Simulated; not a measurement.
All numbers below come from DFT PBE, scalar-relativistic, plane waves, PAW. All cells share a 420 eV cutoff and Γ-centred k meshes spaced at most about 0.3 Å⁻¹ (about 0.25 or finer for metals, 2π included). No spin polarisation.

Temperature and zero-point effects are left out.

Compare these two cells of Sn₃Te₂O, each relaxed at this level.

A. Space group Pmm2 (No. 25), orthorhombic, a = 4.261 Å, b = 4.501 Å, c = 8.809 Å. Around Sn on its first site lie 1 Sn at 3.10 Å, 4 Te at 3.16 Å and 2 Sn at 3.57 Å; Sn on its second site has 2 O at 2.25 Å, 1 Sn at 3.10 Å and 2 Te at 3.14 Å; Sn on its third site is surrounded by 1 O at 2.11 Å, 4 Te at 3.17 Å and 4 Sn at 3.55–3.57 Å; around Te on its first site lie 4 Sn at 3.16 Å; O has 1 Sn at 2.11 Å, 2 Sn at 2.25 Å and 4 Te at 3.43 Å; 1 more site not described.

B. Space group P-3m1 (No. 164), trigonal, a = 4.218 Å, c = 10.293 Å. Sn on a site of symmetry 3m has 3 O at 2.69 Å, 3 Te at 3.15 Å and 3 Sn at 3.35 Å; Sn on a site of symmetry -3m has 6 Te at 3.15 Å; Te is surrounded by 6 Sn at 3.15 Å; O has 6 Sn at 2.69 Å.

Question: Which would you expect to be lower, and how large is the difference?

Answer: A is lower, by 66 meV/atom. A has space group Pmm2 (No. 25), 28.2 Å³/atom and no gap on its mesh; B has space group P-3m1 (No. 164), 26.4 Å³/atom and no gap. The shortest distance is 2.11 Å (Sn–O) in A and 2.69 Å (Sn–O) in B. Both come from invented guesses. The lowest form computed isn't among them: it has space group P4/nmm (No. 129), 32.3 Å³/atom and lies 71 meV/atom below the best shown.

No dispersion correction is applied, so the spacing and binding between layers, chains or molecules are poorly described (Pmm2), and this can change margins and order among such cells. Spin–orbit coupling, which can matter for Te, is left out. The zero gap of Pmm2, P-3m1 may come from the functional, which often closes small gaps. Cells relaxed within their symmetry can be saddle points. Some types were kept out of the candidates beforehand, so the set may lack a known form.
